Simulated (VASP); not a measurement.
# CuO (F-43m) in VASP: notebook

One crystal, CuO, is run at these levels: PBE, r2SCAN, TPSS; tasks: atomic charges, electron localisation function, relaxation of cell and atoms.

All numbers are computed with VASP 6.6.1; they aren't measurements. Logs are shortened: lines on timing, memory, paths and dates and some standing lists are left out, and cuts for length are marked.

### 1 The crystal as given

The structure is cubic, space group F-43m (No. 216). Conventional cell: a = 4.655 Å, b = 4.655 Å, c = 4.655 Å, α = 90.00°, β = 90.00°, γ = 90.00°. Cu (site symmetry -43m) is surrounded by 4 O at 2.02 Å. O (site symmetry -43m) is surrounded by 4 Cu at 2.02 Å.

Measurements of this composition are mostly on another form, of space group No. 15.

### 2 Atomic charges, PBE

Contents of INCAR:

```
SYSTEM = CuO
PREC = Accurate
ENCUT = 520
EDIFF = 1E-7
ISMEAR = 0
SIGMA = 0.02
LREAL = .FALSE.
LASPH = .TRUE.
NELM = 100
ALGO = Fast
ISIF = 2
LWAVE = .FALSE.
LCHARG = .FALSE.
GGA = PE
LORBIT = 11
```

Contents of KPOINTS:

```
regular mesh
0
G
  10 10 10
  0 0 0
```

Contents of POSCAR:

```
CuO
1.0
    0.0000000000      2.3272527300      2.3272527300
    2.3272527300      0.0000000000      2.3272527300
    2.3272527300      2.3272527300      0.0000000000
Cu O
1 1
Direct
    0.0000000000      0.0000000000      0.0000000000
    0.2500000000      0.2500000000      0.2500000000
```

Potentials or basis: VASP PAW PBE potentials, release 64 (Cu, O).

The run is started by

```bash
> cat potpaw_PBE.64/Cu/POTCAR potpaw_PBE.64/O/POTCAR > POTCAR
> mpirun -np 1 vasp_std > vasp.out
```

OUTCAR:

```text
SYSTEM = CuO
   PREC = Accurate
   ENCUT = 520
   EDIFF = 1E-7
   ISMEAR = 0
   LREAL = .FALSE.
   LASPH = .TRUE.
   NELM = 100
   ISIF = 2
   GGA = PE
   LORBIT = 11

 ion  position               nearest neighbor table
   1  0.000  0.000  0.000-   2 2.02   2 2.02   2 2.02   2 2.02
   2  0.250  0.250  0.250-   1 2.02   1 2.02   1 2.02   1 2.02

  LATTYP: Found a face centered cubic cell.
 ALAT       =     4.6545054600

  Lattice vectors:

 A1 = (   0.0000000000,   2.3272527300,   2.3272527300)
 A2 = (   2.3272527300,   0.0000000000,   2.3272527300)
 A3 = (   2.3272527300,   2.3272527300,   0.0000000000)

Analysis of symmetry for initial positions (statically):
=====================================================================
 Subroutine PRICEL returns:
 Original cell was already a primitive cell.

 Routine SETGRP: Setting up the symmetry group for a
 face centered cubic supercell.

 Subroutine GETGRP returns: Found 24 space group operations
 (whereof 24 operations were pure point group operations)
 out of a pool of 48 trial point group operations.

The static configuration has the point symmetry T_d .

Analysis of symmetry for dynamics (positions and initial velocities):
=====================================================================
 Subroutine PRICEL returns:
 Original cell was already a primitive cell.

 Routine SETGRP: Setting up the symmetry group for a
 face centered cubic supercell.

 Subroutine GETGRP returns: Found 24 space group operations
 (whereof 24 operations were pure point group operations)
 out of a pool of 48 trial point group operations.

The dynamic configuration has the point symmetry T_d .

 Subroutine INISYM returns: Found 24 space group operations
 (whereof 24 operations are pure point group operations),
 and found     1 'primitive' translations

----------------------------------------------------------------------------------------

                                     Primitive cell

  volume of cell :      25.2093

  direct lattice vectors                    reciprocal lattice vectors
     0.000000000  2.327252730  2.327252730    -0.214845596  0.214845596  0.214845596
     2.327252730  0.000000000  2.327252730     0.214845596 -0.214845596  0.214845596
     2.327252730  2.327252730  0.000000000     0.214845596  0.214845596 -0.214845596

  length of vectors
     3.291232374  3.291232374  3.291232374     0.372123488  0.372123488  0.372123488

  position of ions in fractional coordinates (direct lattice)
     0.000000000  0.000000000  0.000000000
     0.250000000  0.250000000  0.250000000
[... 96 lines left out ...]
     AMIX     =   0.40;   BMIX     =  1.00
     AMIX_MAG =   1.60;   BMIX_MAG =  1.00
  volume/ion in A,a.u.               =      12.60        85.06
  Fermi-wavevector in a.u.,A,eV,Ry     =   1.435614  2.712916 28.041426  2.060987
  Thomas-Fermi vector in A             =   2.554893
   LORBIT       =     11    0 simple, 1 ext, 2 COOP (PROOUT), +10 PAW based schemes
   GGA     = PE    functional components
   LHFCALC =     F    Hartree Fock is set to
   AEXX    =    0.0000 exact exchange contribution
   IVDW    =     0    specifies the selected vdW correction
   LEPSILON=     F    determine dielectric tensor
   LRPA    =     F    only Hartree local field effects (RPA)
 non-spin polarized calculation
 RMM-DIIS sequential band-by-band and
 Gauss-broadening in eV      SIGMA  =   0.02
  energy-cutoff  :      520.00
  volume of cell :       25.21
 maximum number of plane-waves:       700
   NGX = 13   NGY = 13   NGZ = 13

 number of electron      16.9999985 magnetization

 Free energy of the ion-electron system (eV)
  ---------------------------------------------------
  ext. energy  EPLUGINS =         0.00000000
  ---------------------------------------------------
  free energy    TOTEN  =        -9.49612600 eV

  energy without entropy =       -9.49521693  energy(sigma->0) =       -9.49567147

 E-fermi :   3.0487     XC(G=0): -10.5759

 val. band max:        3.0480618277   @ k =   0.3000   0.2000   0.1000
 cond. band min:       3.0596641913   @ k =   0.5000   0.0000   0.0000
 fundamental gap:      0.0116023636
 Fermi energy:         3.0486653208

 k-point     1 :       0.0000    0.0000    0.0000
  band No.  band energies     occupation
      1     -15.2067      2.00000
      2      -1.2920      2.00000
      3      -1.2920      2.00000
      4      -1.2920      2.00000
      5       1.2348      2.00000
      6       1.2348      2.00000
      7       3.7811      0.00000
      8       3.7811      0.00000
      9       3.7811      0.00000
     10       3.9611      0.00000
     11      16.9176      0.00000
     12      16.9176      0.00000
[... 331 lines left out ...]
 k-point    24 :       0.4000    0.3000    0.0000
  band No.  band energies     occupation
      1     -14.6450      2.00000
      2      -2.2446      2.00000
      3      -0.8957      2.00000
      4      -0.8516      2.00000
      5       1.0060      2.00000
      6       1.3829      2.00000
      7       2.0524      2.00000
      8       2.4996      2.00000
      9       2.5454      2.00000
     10       8.2408      0.00000
     11      12.8851      0.00000
     12      14.6960      0.00000

 [... further k-points ...]

------------------------ aborting loop because EDIFF is reached ----------------------------------------

  FORCE on cell =-STRESS in cart. coord.  units (eV):
  Direction    XX          YY          ZZ          XY          YZ          ZX
  --------------------------------------------------------------------------------------
  -------------------------------------------------------------------------------------
  Total       -1.4446909     -1.4446909     -1.4446909     -0.0000000      0.0000000     -0.0000000
  in kB      -91.8173791    -91.8173791    -91.8173791     -0.0000000      0.0000000     -0.0000000
  external PRESSURE =     -91.8173791 kB  Pullay stress =       0.0000000 kB

 VOLUME and BASIS-vectors are now :
 -----------------------------------------------------------------------------
  energy-cutoff  :      520.00
  volume of cell :       25.21
      direct lattice vectors                 reciprocal lattice vectors
     0.000000000  2.327252730  2.327252730    -0.214845596  0.214845596  0.214845596
     2.327252730  0.000000000  2.327252730     0.214845596 -0.214845596  0.214845596
     2.327252730  2.327252730  0.000000000     0.214845596  0.214845596 -0.214845596

 POSITION                                       TOTAL-FORCE (eV/Angst)
 -----------------------------------------------------------------------------------
      0.00000      0.00000      0.00000         0.000000     -0.000000     -0.000000
      1.16363      1.16363      1.16363        -0.000000      0.000000      0.000000
 -----------------------------------------------------------------------------------
    total drift:                               -0.000000     -0.000000     -0.000001

  FREE ENERGIE OF THE ION-ELECTRON SYSTEM (eV)
  ---------------------------------------------------
  free  energy   TOTEN  =        -9.4961259976 eV

  energy  without entropy=       -9.4952169337  energy(sigma->0) =       -9.49567147

 total charge

# of ion       s       p       d       tot
------------------------------------------
    1        0.329   0.339   9.106   9.773
    2        1.564   3.338   0.000   4.902
--------------------------------------------------
tot          1.893   3.676   9.106  14.675
```

Wall time 16 s (1 thread of Intel Xeon Platinum 8259CL at 2.50GHz (Skylake/Cascade Lake), shared host); peak memory 0.14 GiB.

Results:

| Item | Value |
| --- | --- |
| Free energy | -9.4961 eV |
| Pressure | -9.2 GPa |
| Band gap on the k mesh | none (metal or under the smearing width) |
| Valence electrons inside the program's atomic spheres | Cu 9.77; O 4.90 |

Caveat: an odd number of electrons without spin polarisation forces a metal; a magnetic or distorted state may lie lower; the run has no spin polarisation; semilocal functionals often make such compounds metallic where correlation or magnetic order opens a gap, which also shifts bond lengths.

### 3 Electron localisation function, PBE

Contents of INCAR:

```
SYSTEM = CuO
PREC = Accurate ; ENCUT = 520
EDIFF = 1E-6 ; ISMEAR = 0
SIGMA = 0.02 ; LREAL = .False.
LASPH = .True. ; NELM = 80
ALGO = Normal ; ISIF = 2
LWAVE = .False. ; LCHARG = .True.
GGA = PE ; LELF = .True.
```

Contents of KPOINTS:

```
regular mesh
0
Gamma
  10 10 10
  0 0 0
```

POSCAR is that of step 2.

Potentials or basis: VASP PAW PBE potentials, release 64 (Cu, O).

The run is started by

```bash
> cat potpaw_PBE.64/Cu/POTCAR potpaw_PBE.64/O/POTCAR > POTCAR
> mpirun -np 1 vasp_std > vasp.out
```

Wall time 17 s (1 thread of Intel Xeon Platinum 8259CL at 2.50GHz (Skylake/Cascade Lake), shared host); peak memory 0.14 GiB.

It converged, with:

* Free energy: -9.4961 eV
* Pressure: -9.2 GPa
* Band gap on the k mesh: none (metal or under the smearing width)

Levels at points of the mesh, in eV from the Fermi level:
```
           k point  band 7  band 8  band 9  band 10  band 11  band 12
(0.00, 0.00, 0.00)    0.73    0.73    0.73     0.91    13.87    13.87
(0.50, 0.00, 0.00)   -1.64    0.01    0.01     5.84     7.65    13.53
(0.50, 0.50, 0.00)   -1.26   -1.00   -1.00     5.80     9.23    11.38
```

Caveat: an odd number of electrons without spin polarisation forces a metal; a magnetic or distorted state may lie lower; the run has no spin polarisation; semilocal functionals often make such compounds metallic where correlation or magnetic order opens a gap, which also shifts bond lengths. With open d or f shells a metallic result of PBE can be an artefact of self-interaction; +U or a hybrid may open a gap.

### 4 Relaxation of cell and atoms, r2SCAN

Contents of INCAR:

```
  PREC = Accurate
  ENCUT = 600
  EDIFF = 1E-6
  ISMEAR = 0
  SIGMA = 0.05
  LREAL = False
  LASPH = True
  NELM = 100
  ALGO = Normal
  ISIF = 3
  LWAVE = False
  LCHARG = False
  METAGGA = R2SCAN
  LMIXTAU = True
  IBRION = 2
  NSW = 40
  EDIFFG = -0.01
```

Contents of KPOINTS:

```
regular mesh
0
Gamma
  10 10 10
```

POSCAR is that of step 3.

The run is started by

```bash
> cat potpaw_PBE.64/Cu/POTCAR potpaw_PBE.64/O/POTCAR > POTCAR
> mpirun -np 1 vasp_std > vasp.out
```

Wall time 2.4 min (1 thread of Intel Xeon Platinum 8488C (Sapphire Rapids), shared host); peak memory 0.18 GiB.

It converged, with:

* Free energy: -17.8838 eV
* Relaxed volume: 11.15 Å³/atom
* Relaxed cell: a = 3.159 Å, b = 3.159 Å, c = 3.159 Å, α = 60.00°, β = 60.00°, γ = 60.00°
* Space group after relaxing (to 0.05 Å): F-43m (No. 216)
* Energy gained by relaxing: 74.2 meV/atom
* Ionic steps: 3
* Pressure after relaxing: -0.1 GPa
* Band gap on the k mesh: none (metal or under the smearing width)

The path:
| step | energy change (eV) | largest force (eV/Å) | pressure (GPa) | volume (Å³) |
| --- | --- | --- | --- | --- |
| 1 | 0.0000 | 0.0000 | -14.56 | 25.21 |
| 2 | -0.1219 | 0.0000 | 8.46 | 21.26 |
| 3 | -0.1484 | 0.0000 | -0.08 | 22.30 |

Final structure:
```xyz
2
Lattice="0.0000 2.2341 2.2341 2.2341 0.0000 2.2341 2.2341 2.2341 0.0000" Properties=species:S:1:pos:R:3 pbc="T T T"
Cu    0.0000    0.0000    0.0000
O     1.1170    1.1170    1.1170
```

Levels at points of the mesh, in eV from the Fermi level:
| k point | band 7 | band 8 | band 9 | band 10 | band 11 | band 12 |
| --- | --- | --- | --- | --- | --- | --- |
| (0.00, 0.00, 0.00) | 0.87 | 0.87 | 0.87 | 1.40 | 15.39 | 15.39 |
| (0.50, 0.00, 0.00) | -1.89 | -0.01 | -0.01 | 6.84 | 8.61 | 14.87 |
| (0.50, 0.50, 0.00) | -1.50 | -1.20 | -1.20 | 6.32 | 11.12 | 12.11 |

Caveat: the PAW data sets were made with another functional, which shifts forces and pressure a little; an odd number of electrons without spin polarisation forces a metal; a magnetic or distorted state may lie lower; the run has no spin polarisation; semilocal functionals often make such compounds metallic where correlation or magnetic order opens a gap, which also shifts bond lengths. With open d or f shells a metallic result of r2SCAN can be an artefact of self-interaction; +U or a hybrid may open a gap.

### 5 Relaxation of cell and atoms, TPSS

Contents of INCAR:

```
PREC = Accurate
ENCUT = 600
EDIFF = 1E-6
ISMEAR = 0
SIGMA = 0.05
LREAL = False
LASPH = True
NELM = 100
ALGO = Normal
ISIF = 3
LWAVE = False
LCHARG = False
METAGGA = TPSS
LMIXTAU = True
IBRION = 2
NSW = 40
EDIFFG = -0.01
```

KPOINTS is that of step 4.

POSCAR is that of step 4.

The run is started by

```bash
> cat potpaw_PBE.64/Cu/POTCAR potpaw_PBE.64/O/POTCAR > POTCAR
> mpirun -np 1 vasp_std > vasp.out
```

It took 2.5 min on 1 thread of Intel Xeon Platinum 8488C (Sapphire Rapids), shared host; peak memory 0.18 GiB.

It converged, with:

| Quantity | Value |
| --- | --- |
| Free energy | -19.5325 eV |
| Relaxed volume | 11.48 Å³/atom |
| Relaxed cell | a = 3.191 Å, b = 3.191 Å, c = 3.191 Å, α = 60.00°, β = 60.00°, γ = 60.00° |
| Space group after relaxing (to 0.05 Å) | F-43m (No. 216) |
| Energy gained by relaxing | 41.3 meV/atom |
| Ionic steps | 3 |
| Pressure after relaxing | 0.0 GPa |
| Band gap on the k mesh | none (metal or under the smearing width) |

The path:
```tsv
step	energy change (eV)	largest force (eV/Å)	pressure (GPa)	volume (Å³)
1	0.0000	0.0000	-10.91	25.21
2	-0.0708	0.0000	5.21	22.21
3	-0.0826	0.0000	-0.04	22.97
```

Final structure:
```
Cu O
1.0
     0.00000    2.25610    2.25610
     2.25610    0.00000    2.25610
     2.25610    2.25610    0.00000
Cu O
1 1
Direct
  0.00000 0.00000 0.00000
  0.25000 0.25000 0.25000
```

Levels at points of the mesh, in eV from the Fermi level:
| k point | band 5 | band 6 | band 7 | band 8 | band 9 | band 10 | band 11 | band 12 |
| --- | --- | --- | --- | --- | --- | --- | --- | --- |
| (0.00, 0.00, 0.00) | -2.07 | -2.07 | 0.83 | 0.83 | 0.83 | 0.92 | 14.71 | 14.71 |
| (0.50, 0.00, 0.00) | -1.94 | -1.94 | -1.80 | 0.00 | 0.00 | 6.26 | 7.96 | 14.22 |
| (0.50, 0.50, 0.00) | -2.30 | -1.84 | -1.41 | -1.13 | -1.13 | 5.83 | 10.32 | 11.53 |

Caveat: the PAW data sets were made with another functional, which shifts forces and pressure a little; an odd number of electrons without spin polarisation forces a metal; a magnetic or distorted state may lie lower; the run has no spin polarisation; semilocal functionals often make such compounds metallic where correlation or magnetic order opens a gap, which also shifts bond lengths.

### 6 The reference run

An earlier run on the cell as given: functional PBE; potentials or basis VASP PAW PBE potentials, release 64 (Cu, O); cutoff 520 eV; k mesh 10 × 10 × 10; occupations fermi-dirac, width 0.05 eV; no spin polarisation.

* Pressure: -9.1 GPa
* Band gap on the k mesh: none (metal or under the smearing width)

### 7 Overview

```tsv
task	level	cell	cutoff (eV)	smearing	gap on the mesh (eV)	pressure (GPa)	relaxed volume (Å³/atom)
atomic charges	PBE	as given	520	gaussian 0.02 eV	none	-9.2	-
electron localisation function	PBE	as given	520	gaussian 0.02 eV	none	-9.2	-
relaxation of cell and atoms	r2SCAN	relaxed	600	gaussian 0.05 eV	none	-0.1	11.15
relaxation of cell and atoms	TPSS	relaxed	600	gaussian 0.05 eV	none	0.0	11.48
single point	PBE	as given	520	fermi-dirac 0.05 eV	none	-9.1	-
```

Alike in all rows: potentials or basis VASP PAW PBE potentials, release 64 (Cu, O); no spin polarisation; k mesh 10 × 10 × 10.

Every run on the cell as given and a fine mesh finds a metal.

Caveats: an odd number of electrons without spin polarisation forces a metal; a magnetic or distorted state may lie lower; the run has no spin polarisation; semilocal functionals often make such compounds metallic where correlation or magnetic order opens a gap, which also shifts bond lengths; the PAW data sets were made with another functional, which shifts forces and pressure a little (some runs).

Absolute energies hang on the potentials; compare differences alone.
